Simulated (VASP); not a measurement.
# VASP 6.6.1 run: MgSe

INCAR

```
LREAL = .FALSE.
EDIFF = 1E-7
LCHARG = .FALSE.
LWAVE = .FALSE.
LASPH = .TRUE.
GGA = PE
ISMEAR = -1
NBANDS = 11
IVDW = 11
IBRION = -1
ENCUT = 520
PREC = Accurate
ISIF = 2
SIGMA = 0.02
NELM = 120
NSW = 0
```

KPOINTS

```
KPOINTS created by Atomic Simulation Environment
0
Gamma
8 8 8
0 0 0
```

POSCAR

```
Mg Se
 1.0000000000000000
     0.0000000000000000    2.8843352416000001    2.8843352416000001
     2.8843352416000001    0.0000000000000000    2.8843352416000001
     2.8843352416000001    2.8843352416000001    0.0000000000000000
 Mg  Se
   1   1
Cartesian
  0.0000000000000000  0.0000000000000000  0.0000000000000000
  1.4421676208000000  1.4421676208000000  1.4421676208000000
```

The recommended PBE PAW datasets give the neutral cell 8 valence electrons.

Command

```
mpirun -np 1 vasp_std
```

OSZICAR

```
N       E                     dE             d eps       ncg     rms          rms(c)
DAV:   1     0.262875032985E+02    0.26288E+02   -0.32981E+03   638   0.573E+02
DAV:   2    -0.593682144532E+01   -0.32224E+02   -0.30678E+02   808   0.981E+01
DAV:   3    -0.774000488887E+01   -0.18032E+01   -0.18004E+01   790   0.252E+01
DAV:   4    -0.775059931752E+01   -0.10594E-01   -0.10594E-01   742   0.232E+00
DAV:   5    -0.775068562733E+01   -0.86310E-04   -0.86309E-04   785   0.208E-01    0.311E+00
DAV:   6    -0.744402560365E+01    0.30666E+00   -0.59978E-01   686   0.284E+00    0.194E+00
DAV:   7    -0.740707154375E+01    0.36954E-01   -0.25526E-01   731   0.199E+00    0.107E+00
DAV:   8    -0.741196571092E+01   -0.48942E-02   -0.12601E-02   695   0.598E-01    0.371E-01
DAV:   9    -0.741177281660E+01    0.19289E-03   -0.42037E-04   755   0.102E-01    0.182E-01
DAV:  10    -0.741186940050E+01   -0.96584E-04   -0.37753E-04   692   0.854E-02    0.274E-02
DAV:  11    -0.741187391927E+01   -0.45188E-05   -0.52187E-05   731   0.286E-02    0.215E-02
DAV:  12    -0.741187548361E+01   -0.15643E-05   -0.40398E-06   746   0.932E-03    0.194E-03
DAV:  13    -0.741187552599E+01   -0.42383E-07   -0.60867E-08   756   0.138E-03
   1 F= -.79289819E+01 E0= -.79289819E+01  d E =-.118203E-11
```

From OUTCAR

```
k-points           NKPTS =     29   k-points in BZ     NKDIM =     29   number of bands    NBANDS=     11

   NELECT =       8.0000    total number of electrons

   dimension x,y,z NGX =    30 NGY =   30 NGZ =   30
   dimension x,y,z NGXF=    60 NGYF=   60 NGZF=   60

  energy-cutoff  :      520.00
  volume of cell :       47.99
      direct lattice vectors                 reciprocal lattice vectors
     0.000000000  2.884335242  2.884335242    -0.173350168  0.173350168  0.173350168
     2.884335242  0.000000000  2.884335242     0.173350168 -0.173350168  0.173350168
     2.884335242  2.884335242  0.000000000     0.173350168  0.173350168 -0.173350168

 k-points in reciprocal lattice and weights: KPOINTS created by Atomic Simulation Env
   0.00000000  0.00000000  0.00000000       0.002
   0.12500000  0.00000000  0.00000000       0.016
   0.25000000  0.00000000  0.00000000       0.016
   0.37500000  0.00000000  0.00000000       0.016
   0.50000000  0.00000000  0.00000000       0.008
   0.12500000  0.12500000  0.00000000       0.012
   0.25000000  0.12500000  0.00000000       0.047
   0.37500000  0.12500000  0.00000000       0.047
   ...

 E-fermi :   1.6840

 k-point     1 :       0.0000    0.0000    0.0000
  band No.  band energies     occupation
      1     -10.6816      2.00000
      2       1.2319      2.00000
      3       1.2319      2.00000
      4       1.2319      2.00000
      5       4.2838      0.00000
      6       8.5779      0.00000
      7       8.5779      0.00000
      8       8.5779      0.00000
      9      11.7436      0.00000
     10      11.7436      0.00000
     11      13.5249      0.00000

 k-point     2 :       0.1250    0.0000    0.0000
  band No.  band energies     occupation
      1     -10.5935      2.00000
      2       0.4046      2.00000
      3       1.1653      2.00000
      4       1.1653      2.00000
      5       5.0441      0.00000
      6       8.4431      0.00000
      7       8.7691      0.00000
      8       8.7691      0.00000
      9      11.1687      0.00000
     10      11.1687      0.00000
     11      13.2884      0.00000

 k-point     3 :       0.2500    0.0000    0.0000
  band No.  band energies     occupation
      1     -10.3652      2.00000
      2      -0.9173      2.00000
      3       1.0167      2.00000
      4       1.0167      2.00000
      5       5.8006      0.00000
      6       8.7881      0.00000
      7       8.8206      0.00000
      8       8.8206      0.00000
      9      11.1889      0.00000
     10      11.1889      0.00000
     11      12.4591      0.00000

 k-point     4 :       0.3750    0.0000    0.0000
  band No.  band energies     occupation
      1     -10.1093      2.00000
      2      -1.9284      2.00000
      3       0.8826      2.00000
      4       0.8826      2.00000
      5       5.8223      0.00000
      6       8.4609      0.00000
      7       8.4609      0.00000
      8       9.5719      0.00000
      9      12.5608      0.00000
     10      12.5608      0.00000
     11      12.6135      0.00000

 k-point     5 :       0.5000    0.0000    0.0000
  band No.  band energies     occupation
      1      -9.9931      2.00000
      2      -2.3076      2.00000
      3       0.8306      2.00000
      4       0.8306      2.00000
      5       5.7568      0.00000
      6       8.2881      0.00000
      7       8.2881      0.00000
      8       9.7611      0.00000
      9      13.4802      0.00000
     10      14.4216      0.00000
     11      14.4216      0.00000

 ...

  Total       1.36197     1.36197     1.36197     0.00000     0.00000     0.00000
  in kB      45.46836    45.46836    45.46836     0.00000     0.00000     0.00000
  external pressure =       45.47 kB  Pullay stress =        0.00 kB

 POSITION                                       TOTAL-FORCE (eV/Angst)
 -----------------------------------------------------------------------------------
      0.00000      0.00000      0.00000         0.000000      0.000000      0.000000
      1.44217      1.44217      1.44217        -0.000000     -0.000000     -0.000000
 -----------------------------------------------------------------------------------
    total drift:                               -0.000000     -0.000000     -0.000000

  FREE ENERGIE OF THE ION-ELECTRON SYSTEM (eV)
  ---------------------------------------------------
  free  energy   TOTEN  =        -7.9289818971 eV

  energy  without entropy=       -7.9289818971  energy(sigma->0) =       -7.92898190
```

It converged. Results: gap between bands v and c on the k mesh 3.05 eV; least direct gap on the k mesh 3.05 eV; pressure 4.5 GPa. Band v is the last that the valence electrons fill when counted band by band, and c is the next.

On sound settings PBE gives a gap of 3.05 eV on its mesh and a pressure of 6.6 GPa for the intended cell.

The run took about 14 s on one core of a shared host (Intel Xeon Platinum 8488C) and held 0.17 GiB at most.
